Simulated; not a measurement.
Method: DFT PBE, scalar-relativistic, plane waves, PAW. Settings: cutoff 420 eV, Γ-centred meshes spaced at most about 0.3 Å⁻¹, and about 0.25 Å⁻¹ or finer for metals (2π included), Gaussian smearing. No spin polarisation.

Each guess is relaxed in cell and atoms at zero pressure, on a coarse mesh first where it starts far from rest and then on a converged one. The steps can't lower the symmetry of the start, but it can rise. Energies are static (0 K, no zero-point motion).

Two unrelaxed guesses for Hf3Br2:

A.

```
Hf Br
1.0
    -4.08124    4.08124    2.95586
     4.08124   -4.08124    2.95586
     4.08124    4.08124   -2.95586
Hf Br
3 2
Direct
  0.50000 0.00000 0.50000
  0.00000 0.50000 0.50000
  0.50000 0.50000 0.00000
  0.76923 0.76923 0.00000
  0.23077 0.23077 0.00000
```

B.

```
Hf Br
1.0
     6.32691    0.00000    0.00000
     0.00000    6.32691    0.00000
     0.00000    0.00000    6.32691
Hf Br
6 4
Cartesian
  0.0000 3.1635 3.1635
  0.0000 3.1635 0.0000
  3.1635 0.0000 3.1635
  0.0000 0.0000 3.1635
  3.1635 0.0000 0.0000
  3.1635 3.1635 0.0000
  1.5817 1.5817 1.5817
  1.5817 4.7452 4.7452
  4.7452 4.7452 1.5817
  4.7452 1.5817 4.7452
```

Question: Do they relax into the same structure? If not, which is lower?

Answer: No. A ends lower, by 73 meV/atom. A: I4/mmm at 39.4 Å³/atom → I4/mmm at 25.1 Å³/atom; B: Pn-3m at 25.3 Å³/atom → Pn-3m at 25.9 Å³/atom. Counting Br atoms around Hf (those within 1.25 times the shortest such distance or 1.15 times the sum of covalent radii, 1.27 where that leaves under three; a plus sign parts nearer from farther groups; a slash parts the counts of unlike sites), the end of A has Hf 2/4+4 and the end of B has Hf 4. End of A. Conventional cell: a = 5.419 Å, c = 8.562 Å. Around Hf on a site of symmetry mmm lie 2 Hf at 2.71 Å, 4 Br at 3.12 Å, 4 Hf at 3.83 Å and 4 Br at 3.84 Å; Hf on a site of symmetry 4/mmm is surrounded by 4 Hf at 2.71 Å and 2 Br at 2.73 Å; Br is surrounded by 1 Hf at 2.73 Å, 1 Br at 3.11 Å and 4 Hf at 3.12 Å. End of B. Conventional cell: a = 6.372 Å. Hf is surrounded by 4 Br at 2.76 Å and 4 Hf at 3.19 Å; around Br lie 6 Hf at 2.76 Å.

Ends held by symmetry can be saddle points. Neither end is the lowest form computed: that has space group I4/mmm (No. 139) and lies 1.10 eV/atom below the better end. Even the lowest of the cells shown lies +0.56 eV/atom against the elements. These runs have no spin–orbit coupling, which can matter for Hf. Some candidate types were left out of the draw beforehand, so a known form may be missing.
